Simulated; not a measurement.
# Cold compression of BN (wurtzite type)

```yaml
crystal:
  lattice:
    - [2.55457, 0.00000, 0.00000]
    - [-1.27728, 2.21232, 0.00000]
    - [0.00000, 0.00000, 4.22464]
  atoms:
    - { symbol: B, position: [0.33333, 0.66667, 0.00069] }
    - { symbol: B, position: [0.66667, 0.33333, 0.50069] }
    - { symbol: N, position: [0.33333, 0.66667, 0.37531] }
    - { symbol: N, position: [0.66667, 0.33333, 0.87531] }
```

The cell comes from a relaxation on PAW files under the same functional, begun from a prototype that needn't be the stable phase.

Its volume is scaled, and at each volume shape and atoms are relaxed on PAW files; all methods then take that cell.

Level of theory: DFT with PBE, scalar-relativistic, in the program; a Γ-centred 12×12×6 k mesh, Fermi–Dirac smearing of 0.05 eV, no spin polarisation. LAPW: all electrons, basis error target 1 meV/atom; PAW: frozen-core files, cutoff 420 eV; crystal datasets: all electrons, by PAW datasets that the program makes for each cell; norm-conserving: pseudopotentials, cutoff 1240 eV; PAW (partial waves polarizable): frozen-core files, cutoff 420 eV.

Energies are extrapolated to zero smearing and count from the unscaled cell; pressure is positive in compression; gaps take the mesh and a band path. No temperature or zero-point motion is included.

| V/V0 | V (Å³/atom) | P LAPW (GPa) | ΔE LAPW (eV/atom) | P PAW − LAPW (GPa) | ΔE PAW − LAPW (meV/atom) | gap (eV) | space group | shortest distance (Å) |
| --- | --- | --- | --- | --- | --- | --- | --- | --- |
| 1.00 | 5.97 | -0.02 | 0.000 | 0.00 | 0.0 | 5.22 | P6_3mc | 1.567 |
| 0.94 | 5.61 | 25.7 | 0.027 | -0.03 | 0.0 | – | P6_3mc | 1.536 |
| 0.88 | 5.25 | 60.0 | 0.121 | -0.07 | -0.1 | – | P6_3mc | 1.503 |
| 0.80 | 4.78 | 124.4 | 0.390 | -0.10 | -0.4 | – | P6_3mc | 1.456 |
| 0.72 | 4.30 | 221.0 | 0.895 | -0.17 | -0.7 | 4.22 | P6_3mc | 1.406 |
| 0.64 | 3.82 | 369.5 | 1.758 | -0.49 | -1.6 | – | P6_3mc | 1.353 |
| 0.55 | 3.28 | 644.3 | 3.416 | -1.85 | -5.0 | 2.74 | P6_3mc | ? |

**Question.** What belongs in the row "0.55", column "shortest distance (Å)"?

**Answer.** 1.286.

**Question.** Fit the Vinet equation to the LAPW pressures over the whole range, with residuals weighted by 1/(|P| + 0.03·Pmax).

**Answer.** V0 = 5.97 Å³/atom, B0 = 368 GPa and B0′ = 3.84, and the fit misses no point by more than 2.3 GPa. A fit over so wide a range pins B0 less well than one near rest.

**Question.** At the smallest volume, how far do crystal datasets and norm-conserving and PAW (partial waves polarizable) lie from LAPW in pressure?

**Answer.** crystal datasets: 0.00 GPa; norm-conserving: +0.52 GPa; PAW (partial waves polarizable): -1.86 GPa, on a LAPW pressure of 644.3 GPa.

**Question.** How do the Löwdin populations by LAPW change from the unscaled cell to the last row?

**Answer.** B 2s 0.67 → 0.50, B 2p 1.99 → 2.19, N 2s 1.22 → 1.03, N 2p 4.11 → 4.30 electrons an atom. These are projections on the shells that the free atoms fill; 0.06 e a cell lies outside them at the start and 0.05 e at the end.

Time and hardware: 17 timed runs behind this (inputs of 4 atoms) took 0.87 to 17 s of wall time each (median 2.9 s), on one thread of Intel Xeon 6975P-C (Granite Rapids). Launch command: `dft run input.yaml --threads 1 --pin off --max-ram 3072MiB --backend cpu --events-out ev --progress --plain --runs-dir out`. The hosts were shared, and the program was a development build.
